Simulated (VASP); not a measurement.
Write the native input for VASP 6.6.1 that does the following.

| Property | Result |
| --- | --- |
| Task | relaxation of the atoms |
| Functional | PBEsol |
| Potentials or basis | VASP PAW PBE potentials, release 64 (Si, Ni, H) |
| Cutoff | 520 eV |
| k mesh | 10 × 10 × 1 |
| Occupations | methfessel-paxton, width 0.1 eV |
| Spin | no spin polarisation |
| Dipole correction | yes |
| Further INCAR settings | ALGO = Normal; EDIFF = 1e-06; IBRION = 2; EDIFFG = -0.02; NSW = 90 |

The structure of Si12Ni2H (an interface model) lies in POSCAR:

```
Si12Ni2H
1.0
    3.8436203400      0.0000000000      0.0000000000
   -1.9218101200      3.3286729000      0.0000000000
    0.0000000000      0.0000000000     30.5182783600
Si Ni H
12 2 1
Direct
    0.0000000000      0.0000000000      0.2457543600
    0.6666670000      0.3333330000      0.2714628700
    0.6666670000      0.3333330000      0.3485883900
    0.3333330000      0.6666670000      0.3742968900
    0.3333330000      0.6666670000      0.4514224100
    0.0000000000      0.0000000000      0.4771309200
    0.0000000000      0.0000000000      0.5542531600
    0.6666670000      0.3333330000      0.5799616700
    0.6666670000      0.3333330000      0.6520496100
    0.0000000000      1.0000000000      0.7025007600
    0.3333340000      0.6666660000      0.7529486400
    0.6666670000      0.3333330000      0.8033965100
    0.3333340000      0.6666660000      0.6772735500
    0.0000000000      1.0000000000      0.7781693000
    0.0000000000      0.0000000000      0.1966034900
```

The cell was built by a generator and needn't be a form met in nature.

One way to write it, as run:

INCAR

```
PREC = Accurate ; ENCUT = 520
EDIFF = 1E-6 ; ISMEAR = 1
SIGMA = 0.1 ; LREAL = F
LASPH = T ; NELM = 120
ALGO = Normal ; ISIF = 2
LWAVE = F ; LCHARG = F
LDIPOL = T ; IDIPOL = 3
DIPOL = 0.5 0.5 0.524 ; GGA = PS
IBRION = 2 ; NSW = 90
EDIFFG = -0.02 ; KPAR = 4
```

KPOINTS

```
Automatic mesh
0
Gamma
  10 10 1
```

Potentials or basis: VASP PAW PBE potentials, release 64 (Si, Ni, H).

The run is started by

```console
$ cat potpaw_PBE.64/Si/POTCAR potpaw_PBE.64/Ni/POTCAR potpaw_PBE.64/H/POTCAR > POTCAR
$ mpirun -np 4 vasp_std > vasp.out
```

It gave:

```yaml
Energy_gained_by_relaxing: 15.3 meV/atom
Ionic_steps: 12
Largest_force_after_relaxing: 0.019 eV/Å
Band_gap_on_the_k_mesh: none (metal or under the smearing width)
```

Caveat: the PAW data sets were made with another functional, which shifts forces and pressure a little.

Wall time 10 min on 4 MPI ranks on AMD EPYC 9R45 96-Core Processor (Zen 5), with other jobs on the host, peak memory 0.66 GiB a rank.
